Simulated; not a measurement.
input.yaml

```yaml
crystal:
  lattice:
    - [14.0, 0.0, 0.0]
    - [0.0, 14.4, 0.0]
    - [0.0, 0.0, 14.8]
  atoms:
    - { symbol: Na, position: [0.5, 0.5, 0.5], spin: 1.0 }
  symmetry: { detect: false, time_reversal: true }
hamiltonian:
  xc: pbe
  pseudopotentials:
    kind: paw
    paw:
      Na: "pseudopotentials/Na.paw"
basis:
  ecutwfc: 420
  fft_grid_basis: typed
kpoints:
  mp_grid: { grid: [1, 1, 1], shift: [0, 0, 0] }
magnetization:
  spin_polarized: true
scf:
  occupations: { method: fermi_dirac, width: 0.01 }
output:
  write_density: true
  write_potential: true
  elf: true
  volumetric_format: npy
```

Output

```
Engine: dft, x86_64-unknown-linux-gnu
Pseudopotentials: kind: paw
Pseudopotential: Na, paw, valence charge 9, recommended cutoff 420 eV (normal) 
Functional definition: PBE
  parameter kappa = 0.804
  parameter beta = 0.06672455060314922
  exchange = pbe_x(kappa = kappa, mu = beta*pi^2/3)
  correlation = pbe_c(beta = beta)
Crystal: 1 atoms, lattice volume = 2983.680 Å³
Basis set: ecut = 420 eV, 58327 PW (Γ)
Bands: 9, of which v1, the nominal top of the filled ones, is band 5 counted from 1 (4 counted from 0)
Symmetry: 1 space group operations
k-points: 1
Non-local potential: Na, projectors of the file, l = 0: 3, l = 1: 2, l = 2: 1
PAW form: soft (Blöchl's): semilocal exchange-correlation on the pseudo side does not see the compensation charge
PAW one-centre angular grid: Na, 110 points (default); XC on 64 Gauss nodes
Initial density: superposition of atomic densities (neutral atoms: chi_scale 0, normalization atom)
Starting moments: Σ|m| = 1 μB on 1 of 1 site
Initial wavefunctions: pseudopotential atomic-orbital guess
Functional: x = pbe(κ = 0.804, μ = 0.2195149727645171), c = pbe(β = 0.06672455060314922)
iter 1 solved again at ethr=9.04e-6 eV; its pass at ethr=3.10e-3 eV (dr2=8.13e-4 eV) is discarded
SCF iter   1: F=—  HF=-1484.809096 eV  |F-HF|=—  |Δ(HF+E_count)|=         —  Δρ=7.80e-3 (↑7.80e-3 ↓7.61e-3)  dr2=7.14e-4  dr2_m=1.62e0  M=1.000 μB ∫|m|=1.000 μB  β_m=0.30  ethr=9.04e-6  ⟨swp⟩=3.0  Hψ=218  notcnv=0
spin=Collinear: Resta preconditioning applied to the charge; magnetization (m = ρ↑ − ρ↓) channel mixes plain (no charge-response kernel on spin).
SCF iter   2: F=—  HF=-1485.063091 eV  |F-HF|=—  |Δ(HF+E_count)|=   2.54e-1  Δρ=5.54e-3 (↑5.54e-3 ↓5.46e-3)  dr2=1.97e-4  dr2_m=8.28e-1  M=1.000 μB ∫|m|=1.000 μB  β_m=0.30  ethr=7.93e-6  ⟨swp⟩=4.5  Hψ=55  notcnv=0
spin-set hold released at iteration 2 (site moments show no strong build): the magnetisation degrees of freedom join the quasi-Newton model from the next iteration; the mixer history was kept
SCF iter   3: F=—  HF=-1485.191068 eV  |F-HF|=—  |Δ(HF+E_count)|=   1.28e-1  Δρ=3.93e-3 (↑3.93e-3 ↓3.93e-3)  dr2=2.03e-5  dr2_m=4.23e-1  M=1.000 μB ∫|m|=1.000 μB  β_m=0.06  ethr=2.18e-6  ⟨swp⟩=4.0  Hψ=54  notcnv=0
SCF iter   4: F=—  HF=-1485.238745 eV  |F-HF|=—  |Δ(HF+E_count)|=   4.77e-2  Δρ=3.16e-3 (↑3.14e-3 ↓3.16e-3)  dr2=4.43e-5  dr2_m=2.71e-1  M=1.000 μB ∫|m|=1.000 μB  β_m=0.52  ethr=2.25e-7  ⟨swp⟩=4.0  Hψ=50  notcnv=0
SCF iter   5: F=—  HF=-1485.325941 eV  |F-HF|=—  |Δ(HF+E_count)|=   8.72e-2  Δρ=6.38e-4 (↑6.38e-4 ↓6.34e-4)  dr2=9.65e-5  dr2_m=1.11e-2  M=1.000 μB ∫|m|=1.000 μB  β_m=0.79  ethr=2.25e-7  ⟨swp⟩=6.0  Hψ=72  notcnv=0
SCF iter   6: F=—  HF=-1485.333846 eV  |F-HF|=—  |Δ(HF+E_count)|=   7.90e-3  Δρ=2.03e-5 (↑1.66e-5 ↓2.03e-5)  dr2=1.21e-5  dr2_m=7.94e-6  M=1.000 μB ∫|m|=1.000 μB  β_m=0.89  ethr=2.25e-7  ⟨swp⟩=7.5  Hψ=85  notcnv=0  defer=1
SCF iter   7: F=—  HF=-1485.334026 eV  |F-HF|=—  |Δ(HF+E_count)|=   1.80e-4  Δρ=7.19e-6 (↑4.39e-6 ↓7.19e-6)  dr2=2.19e-6  dr2_m=7.25e-8  M=1.000 μB ∫|m|=1.000 μB  β_m=0.71  ethr=1.34e-7  ⟨swp⟩=4.5  Hψ=45  notcnv=0  defer=1
SCF iter   8: F=—  HF=-1485.334025 eV  |F-HF|=—  |Δ(HF+E_count)|=   1.15e-6  Δρ=1.10e-6 (↑4.08e-7 ↓1.10e-6)  dr2=2.78e-8  dr2_m=1.36e-8  M=1.000 μB ∫|m|=1.000 μB  β_m=0.85  ethr=1.11e-9  ⟨swp⟩=8.5  Hψ=135  notcnv=0
SCF iter   9: F=—  HF=-1485.334028 eV  |F-HF|=—  |Δ(HF+E_count)|=   2.44e-6  Δρ=1.13e-7 (↑1.13e-7 ↓8.70e-8)  dr2=6.71e-10  dr2_m=1.65e-10  M=1.000 μB ∫|m|=1.000 μB  β_m=0.93  ethr=3.09e-10  ⟨swp⟩=8.5  Hψ=102  notcnv=0
iter 10 met the thresholds in force, and the SCF goes on: an eigenvalue changes by 8.75 meV, over its tolerance of 0.50 meV (output.eigenvalues, Limitations)
SCF iter  10: F=-1485.334028 eV  HF=-1485.334028 eV  |F-HF|=6.59e-9  |Δ(HF+E_count)|=   3.01e-7  Δρ=2.05e-8 (↑2.05e-8 ↓1.87e-8)  dr2=4.37e-11  dr2_m=2.14e-12  M=1.000 μB ∫|m|=1.000 μB  β_m=0.96  ethr=7.45e-12  ⟨swp⟩=7.0  Hψ=98  notcnv=0
SCF iter  11: F=-1485.334028 eV  HF=-1485.334028 eV  |F-HF|=1.82e-12  |Δ(HF+E_count)|=   6.59e-9  Δρ=2.89e-9 (↑2.79e-9 ↓2.89e-9)  dr2=1.78e-13  dr2_m=2.00e-13  M=1.000 μB ∫|m|=1.000 μB  ethr=1.00e-12  ⟨swp⟩=4.0  Hψ=87  notcnv=0
SCF 1 converged in 11 iterations: F = -1485.334028 eV  dr2 = 1.78e-13
iteration 11: the least curvature of the free energy that was read at this close is 0.774 (0.978 in the run's own bands): not negative
WARN: The output density's exchange-correlation potential varies sharply where the density is thin. Do not read a vacuum level from v_tot or v_xc, or from such a field of the output density. On a cell that repeats whose density bears no net charge and no dipole along the vacuum's axis use v_es (v_loc + v_h of the components); under efield.dipole_correction with no amplitude use v_es + v_field, which holds any external_charges[].barrier, or the levels of the report's work_function block, which leave it out; under a non-zero efield.amplitude the vacuum is tilted and has no level; on a cell that repeats and bears such a dipole with no correction it is tilted too, and efield.dipole_correction with no amplitude gives each side of its ramp a level where efield: is served; in a cell that repeats whose density bears a net charge (total_charge, or a fill off its count) it is curved and has none; of a slab under crystal.periodic whose density bears no net charge use v_es, which has a level on each side, short of where the two are joined; of another it falls or rises all the way out and has none; of a slab beside external_charges read slab_vacuum_level instead, which it has where they leave it neutral. The grid or the basis barely resolves most such structure, and the values can differ between equally converged runs; as a rule a tighter scf.convergence.dr2_threshold does not remove it. Where the density itself ripples (under the LDA too) a higher basis.ecutwfc lessens it. The files hold the spikes' plane waves up to the density's cutoff. Files: v_tot_of_output_density and the like, and their columns of v_z.tsv (output.write_potential); v_xc_of_output_density and the like, and their columns of v_comp_z.tsv (output.write_potential_components). Measured: with its Gaussian average of σ = 0.25 Å subtracted twice, the exchange-correlation potential is over 0.1 eV at 26124 of the grid points where the equally averaged density (valence and model cores) is under 1e-3 e/Å³, and 4.63 eV at the most among them, at an averaged density of 2.5e-6 e/Å³. The input density's (outcome.potential() and, of a run that writes arrays, v_tot and v_xc) is over 0.1 eV, so measured, at 27644 points of its own thin density, 4.62 eV at the most. See output.write_potential in the manual, Limitations
SCF converged after 11 iterations
an eigenvalue changed by more than its tolerance at an iteration that met the thresholds in force, so the SCF went on 1 time: the last check found none over its tolerance
Magnetization: 1.0000 μB (5.0000 up, 4.0000 down)
Absolute magnetization: 1.0007 μB (∫|ρ↑−ρ↓|, with the PAW one-centre terms)
Spin contamination: 0.0000 ħ² per cell (⟨S²⟩ above its minimum at these occupations)
Per-site moments (μB) at R_I (Å): [(0.9987980385854074, 5.775)]
Free energy (F): -1485.334028 eV
Harris-Foulkes:  -1485.334028 eV  (|F-HF|=1.82e-12)
Internal energy: -1485.334028 eV  (E = F + TS)
E sigma→0 (E₀):  -1485.334028 eV
Fermi energy:    -2.159430 eV
--- Per-component energies (eV) ---
  E_band       = -286.904858
  E_kinetic    = 119.777857
  E_local      = -2175.809622  (includes V_loc(G=0)·N_el)
  E_nonlocal   = 115.019648
  E_hartree    = 871.085226
  E_xc         = -37.310753
  E_vxc        = -47.905150  (∫ρ·V_xc dr)
  E_paw        = -263.249224  (= ΣΔE_a)
  E_vpaw       = -40.158010  (= ΣTr[D̂ρ^β])
  E_aug_tail   = -0.000031  (compensation charges beyond the density's cutoff)
  E_ewald      = -114.847129
  E_smearing   = -0.000000  (= −TS)
  E_closure    = -0.000000  (closes the sum)
  Σ components = -1485.334028   (vs F -1485.334028, Δ=0.00e0)
--- Band table (eV) ---
  k-point 0 ↑: bands = ["-56.5879", "-28.5136", "-28.5136", "-28.5136", "-2.9702", "-0.8565", "-0.8528", "-0.8483", "-0.2658"]
  k-point 0 ↓: bands = ["-56.5194", "-28.4289", "-28.4289", "-28.4289", "-1.3486", "0.1609", "0.6692", "0.7002", "0.7331"]
```

Command:

```sh
dft run input.yaml --threads 4 --pin off --max-ram 8192MiB --backend cpu --events-out ev --progress --plain --runs-dir out
```

On 4 threads of AMD EPYC 9R45 96-Core Processor (Zen 5) (shared host) this took about 7.8 s of wall time and 26 s of CPU time, with 1.6 GiB at the peak.
